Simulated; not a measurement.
# Formation energy of ThCuSi in the BaPtSb-type structure

Computed with an electronic-structure code (plane waves, PAW, 420 eV cutoff): PBEsol, scalar-relativistic, no spin polarisation, Γ-centred 10×10×8 mesh, 0.05 eV Gaussian smearing. The datasets are the program's generated set soft_2.

The cell came from substitution into a structure type; whether the compound takes it is for experiment to say.

The structure is hexagonal, space group P-6m2 (No. 187). Conventional cell: a = 4.072 Å, b = 4.072 Å, c = 4.088 Å, α = 90.00°, β = 90.00°, γ = 120.00°. Th (site symmetry -6m2) has 6 Cu at 3.12 Å and 6 Si at 3.12 Å as nearest neighbours. Around Cu (site symmetry -6m2) lie 3 Si at 2.35 Å. Si (site symmetry -6m2) has 3 Cu at 2.35 Å as nearest neighbours. (Shells end 15 % past the nearest neighbour.)

The elements were computed in their standard states with the same datasets, cutoff and functional (metals past bismuth relaxed, though not below 94.5 % of their measured volumes, the rest of the way estimated from pressure and bulk modulus). Total energies depend on the potentials used, so only differences within one code and one set of settings carry meaning.

Energy of the relaxed cell (3 atoms, smearing extrapolated to zero): -20268.360 eV. Elements, in eV/atom: Th -13056.138, Cu -6588.774, Si -621.493.

Q: What is the formation energy?

A: [-20268.360 − (1 × -13056.138 + 1 × -6588.774 + 1 × -621.493)] / 3 = -0.65 eV/atom, or -63 kJ per mole of atoms.

The value is for 0 K, without zero-point energy. A negative value shows stability against the elements alone, not against other compounds or structures.

The calculation's cell holds 35 valence electrons, an odd number. Without magnetic order each band takes two, so one stays part-filled and the crystal must be a metal. (Only strong correlation, outside this picture, could make a Mott insulator of it.)

For elements this heavy, spin–orbit coupling would shift levels and gaps; it isn't included here. Spin polarisation wasn't tried.

Wall times with 3 atoms in the input, where recorded: PBEsol fixed-volume relaxation (4 runs), 15 to 17 s each; PBEsol single point, 27 s. They ran on 4 threads (processor not recorded). Launch command: `dft run input.yaml --threads 4 --pin off --max-ram 4096MiB --backend cpu --events-out ev --progress --plain --runs-dir out`. This isn't a like-for-like benchmark. The program was a development build.
